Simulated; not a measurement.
## Structure optimisation: platinum, dhcp

These are results of an electronic-structure code, DFT, PBE, plane waves (420 eV) with PAW, scalar-relativistic, not measurements.

k-point mesh 13×13×4, Fermi-Dirac smearing 0.05 eV, starting moments 1.00 ×4 μB. Cell and atoms relax.

Starting structure:

```yaml
crystal:
  lattice:
    - [2.7740467412, 0.0, 0.0]
    - [-1.3870233706, 2.4023949491, 0.0]
    - [0.0, 0.0, 9.0600366567]
  atoms:
    - { symbol: Pt, position: [0.0, 0.0, 0.0], spin: 1.0 }
    - { symbol: Pt, position: [0.0, 0.0, 0.5], spin: 1.0 }
    - { symbol: Pt, position: [0.3333333333, 0.6666666667, 0.25], spin: 1.0 }
    - { symbol: Pt, position: [0.6666666667, 0.3333333333, 0.75], spin: 1.0 }
hamiltonian:
  xc: pbe
  pseudopotentials:
    kind: paw
    paw:
      Pt: "pseudopotentials/Pt.paw"
basis:
  ecutwfc: 420
  fft_grid_basis: typed
kpoints:
  mp_grid: { grid: [13, 13, 4], shift: [0, 0, 0] }
magnetization:
  spin_polarized: true
scf:
  occupations: { method: fermi_dirac, width: 0.05 }
relax:
  max_steps: 60
  f_tol: 0.01
  cell: {}
```

Problem. What cell does the relaxation end in?

Solution. P6_3/mmc with a = 2.783 Å, c = 9.357 Å (c/a = 3.362); 15.69 Å³ per atom against 15.09 at the start (4.0 %).

Problem. How much energy does the relaxation gain?

Solution. 21.8 meV per atom.

Problem. Which magnetic state does it end in?

Solution. non-magnetic.

Run time: a run of the PBE relaxation behind this (4 atoms in its input) took 40 s on 2 threads of Intel Xeon 6975P-C (Granite Rapids), with a peak memory of 0.56 GiB. The command was `dft run input.yaml --threads 2 --pin off --max-ram 6144MiB --backend cpu --events-out ev --progress --plain --runs-dir out`. The host was shared, so the time is rough. The program was a development build.
